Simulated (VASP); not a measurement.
# MoS2 in VASP: single point with PBEsol+D3(BJ)

Aim: the single point of MoS2 with PBEsol+D3(BJ).

Program: VASP 6.6.1. These are calculated values, not measurements. Logs are shortened: lines on timing, memory, paths and dates and some standing lists are left out, and cuts for length are marked.

## (1) Starting point

The cell holds a slab with vacuum, 3 atoms: a = 3.117 Å, b = 3.117 Å, c = 32.675 Å, α = 90.00°, β = 90.00°, γ = 120.00°.

The cell was built by a generator and needn't be a form met in nature.

## (2) Single point, PBEsol+D3(BJ)

Input file INCAR:

```
  ALGO = Normal
  DIPOL = 0.5 0.5 0.735
  EDIFF = 1E-6
  ENCUT = 520
  GGA = PS
  IDIPOL = 3
  ISIF = 2
  ISMEAR = 0
  IVDW = 12
  LASPH = True
  LCHARG = False
  LDIPOL = True
  LREAL = False
  LWAVE = False
  NBANDS = 20
  NELM = 100
  PREC = Accurate
  SIGMA = 0.04
```

Input file KPOINTS:

```
k-points
0
Gamma
  12 12 1
```

Input file POSCAR:

```
MoS2
1.0
    3.1167683036      0.0000000000      0.0000000000
   -1.5583841518      2.6992005287      0.0000000000
    0.0000000000      0.0000000000     32.6746108022
S Mo
2 1
Direct
    0.6666666667      0.3333333333      0.6871628227
    0.6666666667      0.3333333333      0.7834937964
    0.0000000000      1.0000000000      0.7356115238
```

Potentials or basis: VASP PAW PBE potentials, release 64 (S, Mo_sv).

Command:

```sh
cat potpaw_PBE.64/S/POTCAR potpaw_PBE.64/Mo_sv/POTCAR > POTCAR
mpirun -np 1 vasp_std > vasp.out
```

OUTCAR:

```text
EDIFF = 1E-6
   ENCUT = 520
   GGA = PS
   ISIF = 2
   ISMEAR = 0
   IVDW = 12
   LASPH = True
   LREAL = False
   NELM = 100
   PREC = Accurate
 IVDW          = 12

 ion  position               nearest neighbor table
   1  0.667  0.333  0.687-   3 2.40   3 2.40   3 2.40
   2  0.667  0.333  0.783-   3 2.38   3 2.38   3 2.38
   3  0.000  0.000  0.736-   2 2.38   2 2.38   2 2.38   1 2.40   1 2.40   1 2.40

  LATTYP: Found a hexagonal cell.
 ALAT       =     3.1167683036
 C/A-ratio  =    10.4834904681

  Lattice vectors:

 A1 = (   3.1167683036,   0.0000000000,   0.0000000000)
 A2 = (  -1.5583841518,   2.6992005287,   0.0000000000)
 A3 = (   0.0000000000,   0.0000000000,  32.6746108022)

Analysis of symmetry for initial positions (statically):
=====================================================================
 Subroutine PRICEL returns:
 Original cell was already a primitive cell.

 Routine SETGRP: Setting up the symmetry group for a
 hexagonal supercell.

 Subroutine GETGRP returns: Found  6 space group operations
 (whereof  6 operations were pure point group operations)
 out of a pool of 24 trial point group operations.

The static configuration has the point symmetry C_3v.

Analysis of symmetry for dynamics (positions and initial velocities):
=====================================================================
 Subroutine PRICEL returns:
 Original cell was already a primitive cell.

 Routine SETGRP: Setting up the symmetry group for a
 hexagonal supercell.

 Subroutine GETGRP returns: Found  6 space group operations
 (whereof  6 operations were pure point group operations)
 out of a pool of 24 trial point group operations.

The dynamic configuration has the point symmetry C_3v.

 Subroutine INISYM returns: Found  6 space group operations
 (whereof  6 operations are pure point group operations),
 and found     1 'primitive' translations

----------------------------------------------------------------------------------------

                                     Primitive cell

  volume of cell :     274.8844

  direct lattice vectors                    reciprocal lattice vectors
     3.116768304  0.000000000  0.000000000     0.320845152  0.185240035  0.000000000
    -1.558384152  2.699200529  0.000000000     0.000000000  0.370480070  0.000000000
     0.000000000  0.000000000 32.674610802     0.000000000  0.000000000  0.030604802

  length of vectors
     3.116768304  3.116768304 32.674610802     0.370480070  0.370480070  0.030604802

  position of ions in fractional coordinates (direct lattice)
     0.666666667  0.333333333  0.687162823
     0.666666667  0.333333333  0.783493796
     0.000000000  0.000000000  0.735611524

[... 81 lines left out ...]
   PSTRESS=    0.0 pullay stress
   NELECT =      26.0000    total number of electrons
   NUPDOWN=      -1.0000    fix difference up-down
   EMIN   =  10.00;   EMAX   =-10.00  energy-range for DOS
   EFERMI =   0.00;   METHOD = LEGACY
   ISMEAR =     0;   SIGMA  =   0.04  broadening in eV -4-tet -1-fermi 0-gaus
   EFERMI_NEDOS =   21; number of points for ismear=-14 and -15
   IALGO  =     38    algorithm
   IMIX   =      4    mixing-type and parameters
     AMIX     =   0.40;   BMIX     =  1.00
     AMIX_MAG =   1.60;   BMIX_MAG =  1.00
  volume/ion in A,a.u.               =      91.63       618.34
  Fermi-wavevector in a.u.,A,eV,Ry     =   0.745903  1.409553  7.569899  0.556372
  Thomas-Fermi vector in A             =   1.841599
   LORBIT       =      0    0 simple, 1 ext, 2 COOP (PROOUT), +10 PAW based schemes
   GGA     = PS    functional components
   LHFCALC =     F    Hartree Fock is set to
   AEXX    =    0.0000 exact exchange contribution
   IVDW    =    12    specifies the selected vdW correction
   LEPSILON=     F    determine dielectric tensor
   LRPA    =     F    only Hartree local field effects (RPA)
 non-spin polarized calculation
 Gauss-broadening in eV      SIGMA  =   0.04
  energy-cutoff  :      520.00
  volume of cell :      274.88
 maximum number of plane-waves:      7442
 NGX is ok and might be reduce to    24
   NGX = 11   NGY = 11   NGZ =121

 dipolmoment           0.000000      0.000000     -0.000424 electrons x Angstroem

 number of electron      25.9999999 magnetization

 dipolmoment           0.000000      0.000000      0.000664 electrons x Angstroem

 Free energy of the ion-electron system (eV)
  ---------------------------------------------------
  ext. energy  EPLUGINS =         0.00000000
  ---------------------------------------------------
  free energy    TOTEN  =       -23.41689010 eV

  energy without entropy =      -23.41689010  energy(sigma->0) =      -23.41689010

 E-fermi :  -3.1118     XC(G=0):  -2.4203

 val. band max:       -3.4272621127   @ k =   0.3333   0.3333   0.0000
 cond. band min:      -1.5410235293   @ k =   0.1667   0.1667   0.0000
 fundamental gap:      1.8862385834
 Fermi energy:        -3.1118148272

 k-point     1 :       0.0000    0.0000    0.0000
  band No.  band energies     occupation
      1     -64.1243      2.00000
      2     -38.3510      2.00000
      3     -38.0533      2.00000
      4     -38.0533      2.00000
      5     -17.7122      2.00000
      6     -16.3880      2.00000
[... 426 lines left out ...]
     19       4.1487      0.00000
     20       6.2375      0.00000

------------------------ aborting loop because EDIFF is reached ----------------------------------------

 vacuum level on the upper side and lower side of the slab       (xc-potential included)        -0.127        -0.139

 Edisp (eV)   -0.74861

 E8    (eV) :    -0.4911

  FORCE on cell =-STRESS in cart. coord.  units (eV):
  Direction    XX          YY          ZZ          XY          YZ          ZX
  --------------------------------------------------------------------------------------
  -------------------------------------------------------------------------------------
  Total      -0.20896    -0.20896    -0.61681    -0.00000    -0.00000     0.00000
  in kB      -1.21793    -1.21793    -3.59510    -0.00000    -0.00000     0.00000
  external pressure =       -2.01 kB  Pullay stress =        0.00 kB

 VOLUME and BASIS-vectors are now :
 -----------------------------------------------------------------------------
  energy-cutoff  :      520.00
  volume of cell :      274.88
      direct lattice vectors                 reciprocal lattice vectors
     3.116768304  0.000000000  0.000000000     0.320845152  0.185240035  0.000000000
    -1.558384152  2.699200529  0.000000000     0.000000000  0.370480070  0.000000000
     0.000000000  0.000000000 32.674610802     0.000000000  0.000000000  0.030604802

 POSITION                                       TOTAL-FORCE (eV/Angst)
 -----------------------------------------------------------------------------------
      1.55838      0.89973     22.45278         0.000000      0.000000      0.332365
      1.55838      0.89973     25.60035        -0.000000     -0.000000     -0.041544
      0.00000      0.00000     24.03582        -0.000000     -0.000000     -0.290820
 -----------------------------------------------------------------------------------
    total drift:                               -0.000000      0.000000      0.000467

  FREE ENERGIE OF THE ION-ELECTRON SYSTEM (eV)
  ---------------------------------------------------
  free  energy   TOTEN  =       -24.1655047591 eV

  energy  without entropy=      -24.1655047591  energy(sigma->0) =      -24.16550476

 vacuum level on the upper side and lower side of the slab         2.382         2.368
```

stdout:

```text
POSCAR found type information on POSCAR S Mo
 POSCAR found :  2 types and       3 ions
 scaLAPACK will be used
 -----------------------------------------------------------------------------
|                                                                             |
|                                                                             |
|     You enforced a specific xc type in the INCAR file but a different       |
|     I HOPE YOU KNOW WHAT YOU ARE DOING!                                     |
|                                                                             |
 -----------------------------------------------------------------------------

 LDA part: xc-table for (Slater+PW92), standard interpolation
 POSCAR, INCAR and KPOINTS ok, starting setup
 FFT: planning ... GRIDC
 FFT: planning ... GRID_SOFT
 FFT: planning ... GRID
 WAVECAR not read
 entering main loop
```

It took 73 s on 1 thread of Intel Xeon 6975P-C (Granite Rapids), shared host; peak memory 0.42 GiB.

Results:

```
Free energy                : -24.1655 eV
Largest force              : 0.332 eV/Å
Band gap on the k mesh     : 1.89 eV, indirect (least direct gap 1.92 eV)
Dispersion energy per atom : -0.250 eV
```

Forces on the atoms (eV/Å):
```
S    0.000  0.000  0.332
S    0.000  0.000 -0.042
Mo   0.000  0.000 -0.291
```

Caveat: the PAW data sets were made with another functional, which shifts forces and pressure a little.
